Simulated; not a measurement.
K₃Nb₃B₂O₁₂: Electric field gradients

The cell is a COD entry whose atoms were relaxed with PBE, the cell held.

```cif
data_K3Nb3B2O12
_symmetry_space_group_name_H-M 'P-62m'
_symmetry_Int_Tables_number 189
_cell_length_a 8.7790
_cell_length_b 8.7790
_cell_length_c 3.9830
_cell_angle_alpha 90.000
_cell_angle_beta 90.000
_cell_angle_gamma 120.000
loop_
_atom_site_label
_atom_site_type_symbol
_atom_site_symmetry_multiplicity
_atom_site_Wyckoff_symbol
_atom_site_fract_x
_atom_site_fract_y
_atom_site_fract_z
K K 3 g 0.4029 0.0000 0.5000
Nb Nb 3 f 0.7531 0.0000 0.0000
B B 2 c 0.6667 0.3333 0.0000
O9 O 6 j 0.5039 0.3179 0.0000
O15 O 3 g 0.7392 0.0000 0.5000
O18 O 3 f 0.1809 0.0000 0.0000
```

One atom of each set is listed.

Method: Kohn–Sham DFT, r2SCAN, plane waves and PAW, scalar-relativistic, 500 eV cutoff, Γ-centred 3×3×5 k-points, Fermi–Dirac smearing 0.02 eV.

Conventions: |V_zz| ≥ |V_yy| ≥ |V_xx|, η = (V_xx − V_yy)/V_zz, C_Q = eQV_zz/h.

³⁹K: I = 3/2, Q = 60.30 mb; Nb-93: I = 9/2, Q = -320.0 mb; ¹⁰B: I = 3, Q = 84.59 mb; O-17: I = 5/2, Q = -25.58 mb. Nuclear quadrupole moments: year-2017 set (Pyykkö).

(1) What field gradients does the calculation give at each kind of site?

Answers

(1) 

```json
{"site": "K", "atoms": "3", "first shell": "13 O at 2.79–3.17 Å", "V_zz (10²¹ V/m²)": "2.05", "η": "0.43", "C_Q (MHz)": "2.99"}
{"site": "Nb", "atoms": "3", "first shell": "6 O at 1.94–2.02 Å", "V_zz (10²¹ V/m²)": "0.62", "η": "0.86", "C_Q (MHz)": "-4.78"}
{"site": "B", "atoms": "2", "first shell": "3 O at 1.37 Å", "V_zz (10²¹ V/m²)": "2.43", "η": "0.00", "C_Q (MHz)": "4.97"}
{"site": "O9", "atoms": "6", "first shell": "1 B at 1.37 Å, 1 Nb at 2.02 Å, angle 169°; also 4 K at 2.94–3.17 Å", "V_zz (10²¹ V/m²)": "6.28", "η": "0.84", "C_Q (MHz)": "-3.88"}
{"site": "O15", "atoms": "3", "first shell": "2 Nb at 2.00 Å, angle 173°; also 3 K at 2.95–3.11 Å", "V_zz (10²¹ V/m²)": "1.80", "η": "0.57", "C_Q (MHz)": "-1.11"}
{"site": "O18", "atoms": "3", "first shell": "2 Nb at 1.94 Å, angle 150°; also 2 K at 2.79 Å", "V_zz (10²¹ V/m²)": "1.45", "η": "0.04", "C_Q (MHz)": "-0.895"}
```

An axis of threefold or higher order runs through B, so V_zz lies along it and η is zero. At O15 V_zz points along the line of its two bonds (within 1°). At O18 V_zz runs parallel to the line that joins its two neighbours (within 1°).

At this cell the principal stresses reach 6 GPa in size with r2SCAN, which can matter for small gradients. Without spin–orbit coupling (the program notes it for Nb) the gradients can shift by some per cent, and by up to a factor of two, as the program warns.

Run time: the run behind this (20 atoms in its input) took 44 s on one thread of Intel Xeon Platinum 8488C (Sapphire Rapids). Command: `dft run input.yaml --threads 1 --pin off --max-ram 2560MiB --backend cpu --events-out ev --progress --plain --runs-dir out`. The host was shared, and the program was a development build.
